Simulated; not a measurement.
Structure search for Ga2S

Computed with DFT PBE, scalar-relativistic, plane waves, PAW. Settings: cutoff 420 eV, Γ-centred meshes spaced at most about 0.3 Å⁻¹, and about 0.25 Å⁻¹ or finer for metals (2π included), Gaussian smearing. No spin polarisation.

Formation energies are uncorrected and refer to the elements' standard structures at the same level.

These are static total energies at zero pressure. Only the structures computed here compete, so a lower one can exist. The k mesh leaves some 4 meV/atom of noise in the energy of each metallic cell. No dispersion correction is applied, so the spacing and binding between layers, chains or molecules are poorly described (P4_2/mnm), and this can change margins and order among such cells. Kohn–Sham gaps at this level usually fall short of measured ones. The reference form of S is held partly by dispersion forces, which this level lacks.

Invented guesses were relaxed alike, and ends that match in structure were merged. ΔE counts from the first row. Coordination counts S atoms around Ga (those within 1.25 times the shortest such distance or 1.15 times the sum of covalent radii; the shortest distance is added where it is long for a bond). The ends were matched against large subsets of the Crystallography Open Database and the Materials Project, so a missing match doesn't prove that a structure is unreported.

```
#                       reached from                   type and space group  atoms  Å³/atom     coordination  ΔE (meV/atom)  gap on mesh (eV)  in databases
1  anti-cadmium chloride type (R-3m)  anti-cadmium chloride, R-3m (No. 166)      3     20.1             Ga 3              0              0.00      no match
2       anti-anatase type (I4_1/amd)                     I4_1/amd (No. 141)      6     18.3             Ga 3              7              0.00      no match
3        anti-rutile type (P4_2/mnm)                     P4_2/mnm (No. 136)      6     51.8             Ga 2            236              1.17      no match
4         anti-fluorite type (Fm-3m)         anti-fluorite, Fm-3m (No. 225)      3     25.1  Ga 4 from 2.9 Å            264              0.00      no match
5                        random cell                       P6/mmm (No. 191)      3     18.6  Ga 3 from 2.9 Å            267              0.00      no match
```

The lowest: Space group R-3m (No. 166), trigonal, a = 3.620 Å, c = 15.906 Å. Ga has 3 S at 2.65 Å and 3 Ga at 2.93 Å; S is surrounded by 6 Ga at 2.65 Å. Its energy over the elements is −0.22 eV/atom. Whether it is stable depends on the other phases of the system, which aren't compared here. An observed structure of this formula, if there is one, may be missing.

```
Ga S
1.0
     1.80992    1.04496    5.30213
    -1.80992    1.04496    5.30213
     0.00000   -2.08991    5.30213
Ga S
2 1
Direct
  0.76872 0.76872 0.76872
  0.23128 0.23128 0.23128
  0.00000 0.00000 0.00000
```

The second: Space group I4_1/amd (No. 141), tetragonal, a = 5.210 Å, c = 8.106 Å. Ga has 3 S at 2.61–2.67 Å, 3 Ga at 2.75–2.89 Å and 4 Ga at 3.30 Å; around S lie 6 Ga at 2.61–2.67 Å. Counting S atoms around Ga, the first and the second both have Ga 3. Cells relaxed within their symmetry can be saddle points.

```cif
data_structure
_symmetry_space_group_name_H-M 'I4_1/amd:1'
_symmetry_Int_Tables_number 141
_cell_length_a 5.2100
_cell_length_b 5.2100
_cell_length_c 8.1058
_cell_angle_alpha 90.000
_cell_angle_beta 90.000
_cell_angle_gamma 90.000
_cell_volume 220.02
loop_
_atom_site_label
_atom_site_type_symbol
_atom_site_symmetry_multiplicity
_atom_site_Wyckoff_symbol
_atom_site_fract_x
_atom_site_fract_y
_atom_site_fract_z
_atom_site_occupancy
Ga1 Ga 8 e 0.00000 0.00000 0.32149 1
S1 S 4 a 0.00000 0.00000 0.00000 1
```

Some types were kept out of the candidates beforehand, so the set may lack a known form.

The two lowest cells, the anti-CdCl2 and anti-anatase types, are nearly degenerate, and their 7 meV/atom separation is too small to establish a preference. Both surround S with six Ga and give Ga three S and three close Ga neighbours; in the anti-CdCl2 type the S lie on one side of Ga and the close Ga neighbours on the other, while in the anti-anatase type the three S are coplanar with Ga in a rough T. The Ga–S contacts are long for a covalent bond, as expected when S bridges many low-valent Ga atoms.

Formally, Ga(I) keeps a filled 4s shell and could give a semiconductor. In these two cells the Ga–Ga contacts probably broaden the 4s and 4p states until they overlap, giving metallic, delocalised bonding. The much more open anti-rutile derivative has a gap, which is consistent with less of this overlap. Threefold coordination alone does not secure a low energy: the P6/mmm cell shares it, but with longer Ga–S contacts, and lies far higher.

The negative formation energy excludes only decomposition into the elements at this level; disproportionation into Ga and GaS, whose Ga–Ga pairs and stronger Ga–S bonds make it a natural competitor, remains untested.
